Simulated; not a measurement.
# Ca3SnO: one candidate of a structure search, part 2 of 3

The task: take a trial cell of Ca3SnO to zero force and stress.

DFT PBE, scalar-relativistic, plane waves, PAW. The steps go on from the part before.

### 3 Rough relaxation on the coarse mesh

input.yaml reads:

```yaml
crystal:
  lattice:
    - [4.70920533, 0.0, 0.0]
    - [0.0, 4.70920533, 0.0]
    - [0.0, 0.0, 4.70920533]
  atoms:
    - { symbol: Ca, position: [0.0, 0.5, 0.5] }
    - { symbol: Ca, position: [0.5, 0.0, 0.5] }
    - { symbol: Ca, position: [0.5, 0.5, 0.0] }
    - { symbol: Sn, position: [0.5, 0.5, 0.5] }
    - { symbol: O, position: [0.0, 0.0, 0.0] }
basis:
  ecutwfc: 420
kpoints:
  mp_grid: { grid: [4, 4, 4] }
hamiltonian:
  xc: pbe
scf:
  occupations: { method: gaussian, width: 0.1 }
  lower_state_search: "off"
output:
  forces: true
  stress: true
  eigenvalues: true
relax:
  adjacent_minimum: "off"
  f_tol: 0.04
  max_steps: 70
  cell: { stress_tol: 0.4 }
```

Command:

```sh
dft run input.yaml --threads 1 --pin off --max-ram 2560MiB --backend cpu --events-out ev --progress --plain --runs-dir out
```

Output:

```text
Warning: RAYON_NUM_THREADS=1 ignored (pool sized by the plan → 1); use --threads N
Engine: dft, aarch64-unknown-linux-gnu
Pseudopotentials: kind: paw
Pseudopotential: Ca, paw, valence charge 10, recommended cutoff 420 eV (normal), Ca.paw
Pseudopotential: Sn, paw, valence charge 14, recommended cutoff 420 eV (normal), Sn.paw
Pseudopotential: O, paw, valence charge 6, recommended cutoff 420 eV (normal), O.paw
Functional definition: PBE
  parameter kappa = 0.804
  parameter beta = 0.06672455060314922
  exchange = pbe_x(kappa = kappa, mu = beta*pi^2/3)
  correlation = pbe_c(beta = beta)
Crystal: 5 atoms, lattice volume = 104.434 Å³
Basis set: ecut = 420 eV, 2007 PW (Γ), exchange–correlation on 64×64×64 points (8 copies of the dense FFT grid, shifted against one another)
Bands: 30, of which v1, the nominal top of the filled ones, is band 25 counted from 1 (24 counted from 0)
Symmetry: 48 space group operations
Space group: Pm-3m (ITA 221), of the structure as read, at distance tolerance 4.7e-5 Å
k-points: 10 of 64
Non-local potential: Ca, projectors of the file, l = 0: 3, l = 1: 2, l = 2: 2
Non-local potential: Sn, projectors of the file, l = 0: 2, l = 1: 2, l = 2: 2, l = 3: 2
Non-local potential: O, projectors of the file, l = 0: 2, l = 1: 2, l = 2: 1
PAW form: soft (Blöchl's): semilocal exchange-correlation on the pseudo side does not see the compensation charge
PAW one-centre angular grid: Ca, 110 points (default); XC on 64 Gauss nodes
PAW one-centre angular grid: Sn, 590 points (default); XC on 64 Gauss nodes
PAW one-centre angular grid: O, 110 points (default); XC on 64 Gauss nodes
Initial density: superposition of atomic densities (neutral atoms: chi_scale 0, normalization atom), corrected by the library's trained network
Initial wavefunctions: pseudopotential atomic-orbital guess
Functional: x = pbe(κ = 0.804, μ = 0.2195149727645171), c = pbe(β = 0.06672455060314922)
SCF iter   1: F=—  HF=-12031.199250 eV  |F-HF|=—  |Δ(HF+E_count)|=         —  Δρ=4.65e-3  dr2=2.47e-2  ethr=1.77e-3  ⟨swp⟩=8.6  Hψ=1587  notcnv=0
preconditioner: auto → Resta (q_TF=auto, 2.413 Å⁻¹)  ε∞=3.0  [insulator: Δε(μ)=0.423 eV  Ē_g=17.240 eV  σ=0.100 eV  W_gap=0.85  n_scr=26 (ndim 8)  ℏωp=24.1 eV  f_vac=0.000  D(μ)=1.43/eV (n_scr^D=6)  ε∞_Penn≈3.0]
SCF iter   2: F=—  HF=-12031.198053 eV  |F-HF|=—  |Δ(HF+E_count)|=   1.20e-3  Δρ=1.51e-3  dr2=1.66e-3  ethr=4.94e-5  ⟨swp⟩=2.4  Hψ=531  notcnv=0
SCF iter   3: F=—  HF=-12031.198261 eV  |F-HF|=—  |Δ(HF+E_count)|=   2.09e-4  Δρ=6.35e-4  dr2=3.36e-4  ethr=3.32e-6  ⟨swp⟩=1.3  Hψ=297  notcnv=0
SCF iter   4: F=—  HF=-12031.198340 eV  |F-HF|=—  |Δ(HF+E_count)|=   7.88e-5  Δρ=6.70e-5  dr2=5.84e-6  ethr=6.72e-7  ⟨swp⟩=2.0  Hψ=351  notcnv=0
SCF iter   5: F=—  HF=-12031.198217 eV  |F-HF|=—  |Δ(HF+E_count)|=   1.23e-4  Δρ=3.05e-5  dr2=8.57e-7  ethr=1.17e-8  ⟨swp⟩=2.0  Hψ=517  notcnv=0
SCF iter   6: F=-12031.198218 eV  HF=-12031.198218 eV  |F-HF|=3.54e-9  |Δ(HF+E_count)|=   1.86e-7  Δρ=8.51e-6  dr2=9.27e-8  ethr=2.00e-10  ⟨swp⟩=7.3  Hψ=1571  notcnv=0
SCF 1 converged in 6 iterations: F = -12031.198218 eV  dr2 = 9.27e-8
relax step   1: F+E_penalty+E_count = -12031.19821763 eV  Δ(F+E_penalty+E_count) = +0.000e0 eV  max|allowed force component| = 6.279e-29 eV/Å  Δτ_max = 0.0000 Å  P = +48.892 GPa  Ω = 104.434 Å³  (6 SCF iters, dr2 threshold 1.00e-7 eV, accepted)
Crystal: 5 atoms, lattice volume = 120.464 Å³
Basis set: ecut = 420 eV, 2373 PW (Γ), exchange–correlation on 64×64×64 points (8 copies of the dense FFT grid, shifted against one another)
Initial density: handed on by an earlier stage of this run
Initial wavefunctions: those handed on with the density
SCF iter   1: F=—  HF=-12035.517111 eV  |F-HF|=—  |Δ(HF+E_count)|=         —  Δρ=3.63e-2  dr2=2.89e0  ethr=3.10e-3  ⟨swp⟩=8.2  Hψ=1441  notcnv=0
preconditioner: auto → LDOS  [insulator: Δε(μ)=0.242 eV  Ē_g=17.076 eV  σ=0.100 eV  W_gap=0.68  n_scr=26 (ndim 8)  ℏωp=22.4 eV  f_vac=0.059  D(μ)=1.12/eV (n_scr^D=6)  ε∞_Penn≈2.7  β→1.0]
SCF iter   2: F=—  HF=-12035.468895 eV  |F-HF|=—  |Δ(HF+E_count)|=   4.82e-2  Δρ=5.52e-2  dr2=4.80e0  ethr=3.10e-3  ⟨swp⟩=2.9  Hψ=530  notcnv=0  defer=6
SCF iter   3: F=—  HF=-12035.011126 eV  |F-HF|=—  |Δ(HF+E_count)|=   4.58e-1  Δρ=3.15e-3  dr2=1.91e-2  ethr=3.10e-3  ⟨swp⟩=2.1  Hψ=506  notcnv=0  defer=5
SCF iter   4: F=—  HF=-12035.015616 eV  |F-HF|=—  |Δ(HF+E_count)|=   4.49e-3  Δρ=3.67e-3  dr2=2.70e-2  ethr=3.83e-5  ⟨swp⟩=2.0  Hψ=453  notcnv=0  defer=5
SCF iter   5: F=—  HF=-12035.013806 eV  |F-HF|=—  |Δ(HF+E_count)|=   1.81e-3  Δρ=5.99e-4  dr2=7.77e-4  ethr=3.83e-5  ⟨swp⟩=2.0  Hψ=329  notcnv=0  defer=6
SCF iter   6: F=—  HF=-12035.013907 eV  |F-HF|=—  |Δ(HF+E_count)|=   1.01e-4  Δρ=1.21e-4  dr2=2.91e-5  ethr=1.55e-6  ⟨swp⟩=2.0  Hψ=349  notcnv=0  defer=6
SCF iter   7: F=—  HF=-12035.014100 eV  |F-HF|=—  |Δ(HF+E_count)|=   1.94e-4  Δρ=1.60e-5  dr2=6.09e-7  ethr=5.83e-8  ⟨swp⟩=2.0  Hψ=347  notcnv=0  defer=6
SCF iter   8: F=-12035.014100 eV  HF=-12035.014100 eV  |F-HF|=6.21e-9  |Δ(HF+E_count)|=   1.09e-8  Δρ=3.73e-6  dr2=1.19e-8  ethr=1.00e-9  ⟨swp⟩=9.3  Hψ=1386  notcnv=0
SCF 2 converged in 8 iterations: F = -12035.014100 eV  dr2 = 1.19e-8
relax step   2: F+E_penalty+E_count = -12035.01410044 eV  Δ(F+E_penalty+E_count) = -3.816e0 eV  max|allowed force component| = 1.446e-29 eV/Å  Δτ_max = 0.0000 Å  P = +29.243 GPa  Ω = 120.464 Å³  energy of the carried Pulay correction = -1.328e-2 eV  (8 SCF iters, dr2 threshold 5.00e-7 eV, accepted)
Crystal: 5 atoms, lattice volume = 138.056 Å³
Basis set: ecut = 420 eV, 2721 PW (Γ), exchange–correlation on 64×64×64 points (8 copies of the dense FFT grid, shifted against one another)
SCF iter   1: F=—  HF=-12037.867715 eV  |F-HF|=—  |Δ(HF+E_count)|=         —  Δρ=3.31e-2  dr2=2.81e0  ethr=3.10e-3  ⟨swp⟩=9.4  Hψ=1523  notcnv=0
preconditioner: auto → Resta (q_TF=auto, 2.303 Å⁻¹)  ε∞=8.5  [insulator: Δε(μ)=0.404 eV  Ē_g=4.311 eV  σ=0.100 eV  W_gap=0.70  n_scr=26 (ndim 8)  ℏωp=11.8 eV  f_vac=0.063  D(μ)=1.09/eV (n_scr^D=0)  ε∞_Penn≈8.5]
SCF iter   2: F=—  HF=-12037.754880 eV  |F-HF|=—  |Δ(HF+E_count)|=   1.13e-1  Δρ=4.44e-2  dr2=2.80e0  ethr=3.10e-3  ⟨swp⟩=2.7  Hψ=511  notcnv=0  defer=6
preconditioner: auto → LDOS  [insulator: Δε(μ)=0.652 eV  Ē_g=3.858 eV  σ=0.100 eV  W_gap=0.66  n_scr=26 (ndim 8)  ℏωp=11.8 eV  f_vac=0.061  D(μ)=1.33/eV (n_scr^D=6)  ε∞_Penn≈10.4  β→1.0]
SCF iter   3: F=—  HF=-12037.457634 eV  |F-HF|=—  |Δ(HF+E_count)|=   2.97e-1  Δρ=1.07e-2  dr2=1.41e-1  ethr=3.10e-3  ⟨swp⟩=2.0  Hψ=491  notcnv=0  defer=5
SCF iter   4: F=—  HF=-12037.440145 eV  |F-HF|=—  |Δ(HF+E_count)|=   1.75e-2  Δρ=7.14e-3  dr2=1.32e-1  ethr=2.82e-4  ⟨swp⟩=2.0  Hψ=418  notcnv=0  defer=5
SCF iter   5: F=—  HF=-12037.427095 eV  |F-HF|=—  |Δ(HF+E_count)|=   1.30e-2  Δρ=1.37e-3  dr2=5.39e-3  ethr=2.63e-4  ⟨swp⟩=1.0  Hψ=372  notcnv=0  defer=6
SCF iter   6: F=—  HF=-12037.426887 eV  |F-HF|=—  |Δ(HF+E_count)|=   2.08e-4  Δρ=3.49e-4  dr2=3.39e-4  ethr=1.08e-5  ⟨swp⟩=2.0  Hψ=341  notcnv=0  defer=6
SCF iter   7: F=—  HF=-12037.428250 eV  |F-HF|=—  |Δ(HF+E_count)|=   1.36e-3  Δρ=5.71e-5  dr2=1.11e-5  ethr=6.78e-7  ⟨swp⟩=2.0  Hψ=336  notcnv=0  defer=6
SCF iter   8: F=—  HF=-12037.428248 eV  |F-HF|=—  |Δ(HF+E_count)|=   1.50e-6  Δρ=2.32e-5  dr2=1.31e-6  ethr=2.21e-8  ⟨swp⟩=2.0  Hψ=333  notcnv=0  defer=6
SCF iter   9: F=-12037.428248 eV  HF=-12037.428248 eV  |F-HF|=8.53e-9  |Δ(HF+E_count)|=   1.29e-7  Δρ=1.92e-6  dr2=8.63e-9  ethr=1.00e-9  ⟨swp⟩=9.2  Hψ=1225  notcnv=0
SCF 3 converged in 9 iterations: F = -12037.428248 eV  dr2 = 8.63e-9
relax step   3: F+E_penalty+E_count = -12037.42824797 eV  Δ(F+E_penalty+E_count) = -2.414e0 eV  max|allowed force component| = 9.197e-30 eV/Å  Δτ_max = 0.0000 Å  P = +16.017 GPa  Ω = 138.056 Å³  energy of the carried Pulay correction = -2.585e-2 eV  (9 SCF iters, dr2 threshold 5.00e-7 eV, accepted)
[... 15 lines left out ...]
relax step   4: F+E_penalty+E_count = -12038.73281017 eV  Δ(F+E_penalty+E_count) = -1.305e0 eV  max|allowed force component| = 1.262e-29 eV/Å  Δτ_max = 0.0000 Å  P = +6.558 GPa  Ω = 157.283 Å³  energy of the carried Pulay correction = -3.770e-2 eV  (11 SCF iters, dr2 threshold 5.00e-7 eV, accepted)
[... 14 lines left out ...]
relax step   5: F+E_penalty+E_count = -12039.08734384 eV  Δ(F+E_penalty+E_count) = -3.545e-1 eV  max|allowed force component| = 1.251e-29 eV/Å  Δτ_max = 0.0000 Å  P = +0.644 GPa  Ω = 174.040 Å³  energy of the carried Pulay correction = -4.673e-2 eV  (10 SCF iters, dr2 threshold 5.00e-7 eV, accepted)
[... 11 lines left out ...]
relax step   6: F+E_penalty+E_count = -12039.09048647 eV  Δ(F+E_penalty+E_count) = -3.143e-3 eV  max|allowed force component| = 1.513e-29 eV/Å  Δτ_max = 0.0000 Å  P = +0.012 GPa  Ω = 176.083 Å³  energy of the carried Pulay correction = -4.776e-2 eV  (7 SCF iters, dr2 threshold 5.00e-7 eV, accepted)
[... 14 lines left out ...]
relax step   7: F+E_penalty+E_count = -12039.67104192 eV  Δ(F+E_penalty+E_count) = -5.806e-1 eV  max|allowed force component| = 7.783e-30 eV/Å  Δτ_max = 0.0000 Å  P = +3.478 GPa  Ω = 176.083 Å³  stress off target by 3.48e0 GPa  SCF on the basis re-selected at this cell (its energy is not comparable with the rows above)  (9 SCF iters)
[... 16 lines left out ...]
relax step   8: F+E_penalty+E_count = -12039.83735731 eV  Δ(F+E_penalty+E_count) = -1.663e-1 eV  max|allowed force component| = 3.840e-29 eV/Å  Δτ_max = 0.0000 Å  P = +1.408 GPa  Ω = 187.708 Å³  energy of the carried Pulay correction = -7.272e-3 eV  (10 SCF iters, dr2 threshold 5.00e-7 eV, accepted)
[... 14 lines left out ...]
relax step   9: F+E_penalty+E_count = -12039.86928713 eV  Δ(F+E_penalty+E_count) = -3.193e-2 eV  max|allowed force component| = 1.165e-29 eV/Å  Δτ_max = 0.0000 Å  P = -0.159 GPa  Ω = 199.326 Å³  energy of the carried Pulay correction = -1.848e-2 eV  (9 SCF iters, dr2 threshold 5.00e-7 eV, accepted)
iter 1 solved again at ethr=4.89e-6 eV; its pass at ethr=3.10e-3 eV (dr2=2.45e-3 eV) is discarded
SCF iter   1: F=—  HF=-12039.888327 eV  |F-HF|=—  |Δ(HF+E_count)|=         —  Δρ=5.57e-4  dr2=2.23e-4  ethr=4.89e-6  ⟨swp⟩=3.1  Hψ=2405  notcnv=0
preconditioner: auto → Resta (q_TF=auto, 2.167 Å⁻¹)  ε∞=9.5  [insulator: Δε(μ)=0.480 eV  Ē_g=3.377 eV  σ=0.100 eV  W_gap=0.67  n_scr=32 (ndim 8)  ℏωp=9.8 eV  f_vac=0.042  D(μ)=0.48/eV (n_scr^D=0)  ε∞_Penn≈9.5]
SCF iter   2: F=—  HF=-12039.888795 eV  |F-HF|=—  |Δ(HF+E_count)|=   4.69e-4  Δρ=6.81e-4  dr2=1.35e-3  ethr=4.47e-7  ⟨swp⟩=2.0  Hψ=381  notcnv=0
SCF iter   3: F=—  HF=-12039.888750 eV  |F-HF|=—  |Δ(HF+E_count)|=   4.54e-5  Δρ=2.34e-4  dr2=4.34e-5  ethr=4.47e-7  ⟨swp⟩=2.0  Hψ=381  notcnv=0
SCF iter   4: F=—  HF=-12039.888667 eV  |F-HF|=—  |Δ(HF+E_count)|=   8.31e-5  Δρ=3.32e-5  dr2=1.48e-6  ethr=8.68e-8  ⟨swp⟩=2.0  Hψ=381  notcnv=0
SCF iter   5: F=—  HF=-12039.888670 eV  |F-HF|=—  |Δ(HF+E_count)|=   3.07e-6  Δρ=3.95e-6  dr2=3.30e-8  ethr=2.97e-9  ⟨swp⟩=2.0  Hψ=381  notcnv=0
SCF iter   6: F=-12039.888670 eV  HF=-12039.888670 eV  |F-HF|=3.51e-9  |Δ(HF+E_count)|=   2.59e-8  Δρ=8.16e-7  dr2=1.75e-9  ethr=6.40e-12  ⟨swp⟩=4.7  Hψ=1322  notcnv=0
SCF 10 converged in 6 iterations: F = -12039.888670 eV  dr2 = 1.75e-9
relax step  10: F+E_penalty+E_count = -12039.88866968 eV  Δ(F+E_penalty+E_count) = -1.938e-2 eV  max|allowed force component| = 1.072e-29 eV/Å  Δτ_max = 0.0000 Å  P = -0.127 GPa  Ω = 199.326 Å³  stress off target by 1.27e-1 GPa  SCF on the basis re-selected at this cell (its energy is not comparable with the rows above)  (6 SCF iters)
basis re-selected at this cell: Δ(F+E_penalty+E_count) = -1.938e-2 eV, ΔP = +0.032 GPa vs the last step (what re-selecting the basis moved, of the pressure what is left beyond the Pulay correction that the steps carried, after the strain that the cell walked since its last selection, with what the two solves' SCF thresholds leave and, on support functions, any second-order correction that the steps lacked; it is no measure of the basis error at this ecutwfc). This SCF's stress stands 1.27e-1 GPa from its target on what of the cell is left free (relax.cell.stress_tol is 4.00e-1 GPa) and its largest allowed force component is 1.07e-29 eV/Å (relax.f_tol is 4.00e-2 eV/Å): within both
SCF converged after 6 iterations
Free energy (F): -12039.888670 eV
Harris-Foulkes:  -12039.888670 eV  (|F-HF|=3.51e-9)
Internal energy: -12039.886245 eV  (E = F + TS)
E sigma→0 (E₀):  -12039.887457 eV
Entropy (-TS):   -0.002425 eV (-0.485 meV/atom)
Fermi energy:    3.639095 eV
--- Per-component energies (eV) ---
  E_band       = -743.345489
  E_kinetic    = 1186.063840
  E_local      = -4916.638767  (includes V_loc(G=0)·N_el)
  E_nonlocal   = 206.986409
  E_hartree    = 2031.716138
  E_xc         = -864.291343
  E_vxc        = -698.714038  (∫ρ·V_xc dr)
  E_paw        = -6868.641959  (= ΣΔE_a)
  E_vpaw       = -584.477103  (= ΣTr[D̂ρ^β])
  E_aug_tail   = 0.002231  (compensation charges beyond the density's cutoff)
  E_ewald      = -2815.082793
  E_smearing   = -0.002425  (= −TS)
  E_closure    = 0.000000  (closes the sum)
  Σ components = -12039.888670   (vs F -12039.888670, Δ=0.00e0)
--- Forces (eV/Å), atoms counted from 1 ---
  atom   1  Ca     0.00000000     0.00000000    -0.00000000
  atom   2  Ca    -0.00000000    -0.00000000     0.00000000
  atom   3  Ca    -0.00000000    -0.00000000     0.00000000
  atom   4  Sn     0.00000000     0.00000000    -0.00000000
  atom   5  O      0.00000000     0.00000000     0.00000000
  max |Σ_I F_I| component: 1.48e-29 eV/Å
--- Stress (GPa, compression-positive) ---
       -0.127154       0.000000      -0.000000
        0.000000      -0.127154       0.000000
       -0.000000       0.000000      -0.127154
  P = ⅓ Tr σ = -0.1272 GPa (-1.272 kbar)
--- Band table (eV; the first three rows and the last of 10) ---
  k-point 0: bands = ["-38.4011", "-38.3946", "-38.3946", "-19.4504", "-19.4504", "-19.4504", "-19.4372", "-19.4372", "-19.4372", "-19.3042", "-19.3042", "-19.3042", "-16.7028", "-16.7028", "-16.6391", "-16.6391", "-16.6391", "-11.0806", "-3.6854", "2.8305", "2.8305", "2.8305", "3.2029", "3.6085", "3.6085", "3.6085", "4.7050", "4.7050", "4.8109", "4.8109"]
  k-point 1: bands = ["-38.4003", "-38.3953", "-38.3946", "-19.4483", "-19.4482", "-19.4482", "-19.4388", "-19.4388", "-19.4374", "-19.3267", "-19.3056", "-19.3056", "-16.7027", "-16.6765", "-16.6391", "-16.6376", "-16.6376", "-11.0800", "-3.5498", "2.0860", "2.8516", "2.8516", "2.8969", "3.3797", "3.3797", "4.0879", "4.8783", "4.9817", "5.0239", "5.0988"]
  k-point 2: bands = ["-38.3990", "-38.3965", "-38.3946", "-19.4452", "-19.4439", "-19.4439", "-19.4425", "-19.4425", "-19.4376", "-19.3498", "-19.3069", "-19.3069", "-16.7027", "-16.6507", "-16.6391", "-16.6361", "-16.6361", "-11.0794", "-3.3973", "1.4838", "2.7597", "2.8923", "2.8923", "3.1833", "3.1833", "4.8367", "4.8369", "4.9556", "5.3422", "5.3422"]
  k-point 9: bands = ["-38.3965", "-38.3965", "-38.3965", "-19.4654", "-19.4654", "-19.4654", "-19.4202", "-19.4202", "-19.4202", "-19.3800", "-19.3348", "-19.3348", "-16.6331", "-16.6331", "-16.6331", "-16.6237", "-16.6237", "-11.0783", "-2.7594", "1.4489", "1.4489", "1.4489", "2.9940", "2.9940", "2.9940", "5.1800", "5.7873", "5.7873", "5.7873", "5.8666"]
--- Relaxed structure (8 steps of the walk, 8 accepted, 2 SCFs on fresh bases) ---
  F+E_penalty+E_count = -12039.88866968 eV   max|allowed force component| = 1.072e-29 eV/Å   (the final SCF, on the basis selected at the relaxed cell)
  cell:  # Å, volume = 199.3259 Å³
    - [5.841458234286313, 2.5704143137980697e-34, 4.237045877651919e-33]
    - [-5.392353072156086e-33, 5.841458234286313, 1.6049416203226964e-34]
    - [-1.4123486258839729e-33, 1.6049416203226964e-34, 5.841458234286313]
  atoms:
    - { symbol: Ca, position: [-4.233492226628575e-37, 0.5, 0.5] }
    - { symbol: Ca, position: [0.5, 2.7957024172326416e-37, 0.5] }
    - { symbol: Ca, position: [0.5, 0.5, 1.863801611338539e-38] }
    - { symbol: Sn, position: [0.5, 0.5, 0.5] }
    - { symbol: O, position: [-2.396316327698689e-38, -4.925761405271858e-37, 5.3251474875481035e-39] }
```

It took 28 s on 1 thread of Arm Neoverse V2, shared host; peak memory 0.41 GiB.

Step by step:

| step | energy from step 1 (eV/cell) | largest force component (eV/Å) | pressure (GPa) | volume (Å³) |
| --- | --- | --- | --- | --- |
| 1 | 0.0000 | 0.0000 | 48.89 | 104.43 |
| 2 | -3.8159 | 0.0000 | 29.24 | 120.46 |
| 3 | -6.2300 | 0.0000 | 16.02 | 138.06 |
| 4 | -7.5346 | 0.0000 | 6.56 | 157.28 |
| 5 | -7.8891 | 0.0000 | 0.64 | 174.04 |
| 6 | -7.8923 | 0.0000 | 0.01 | 176.08 |
| 7 | -8.4728 | 0.0000 | 3.48 | 176.08 |
| 8 | -8.6391 | 0.0000 | 1.41 | 187.71 |
| 9 | -8.6711 | 0.0000 | -0.16 | 199.33 |
| 10 | -8.6905 | 0.0000 | -0.13 | 199.33 |

Step 1 is the start. Steps 7, 10 each repeat the geometry before them on a plane-wave basis chosen anew, so the energy can jump there without any move.

|  | before | after | change |
| --- | --- | --- | --- |
| a (Å) | 4.709 | 5.841 | +24.0 % |
| b (Å) | 4.709 | 5.841 | +24.0 % |
| c (Å) | 4.709 | 5.841 | +24.0 % |
| volume (Å³/atom) | 20.89 | 39.87 | +90.9 % |
| shortest distance (Å) | 2.355 | 2.921 | +24.0 % |
| space group (0.01 Å) | Pm-3m | Pm-3m | same |

The run keeps the 48 symmetry operations of the start, so it could not have lowered the symmetry.

[end of part 2 of 3]
